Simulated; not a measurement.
FeSb (CsCl type), DFT, PBE, PAW with the program's default frozen-core files, scalar-relativistic, on 1 thread of Arm Neoverse V1 (shared host).

Command: `dft run input.yaml --threads 1 --pin off --max-ram 3072MiB --backend cpu --events-out ev --progress --plain --runs-dir out`

```yaml
crystal:
  lattice:
    - [2.9288012289, 0.0, 0.0]
    - [0.0, 2.9288012289, 0.0]
    - [0.0, 0.0, 2.9288012289]
  atoms:
    - { symbol: Fe, position: [0.0, 0.0, 0.0], spin: 2.5 }
    - { symbol: Sb, position: [0.5, 0.5, 0.5] }
magnetization:
  spin_polarized: true
kpoints:
  mp_grid: { grid: [14, 14, 14] }
scf:
  occupations: { method: fermi_dirac, width: 0.05 }
hamiltonian:
  xc: pbe
  pseudopotentials: { kind: paw }
output:
  forces: true
  stress: true
  eigenvalues: true
  populations: true
```

Q: How large is the problem that the program sets up?

A: 120 irreducible k-points, 461 plane waves at Γ, 21 bands.

Q: About how long does it take?

A: 11 s of wall time for 10 SCF iterations. Times on shared machines scatter by tens of per cent.
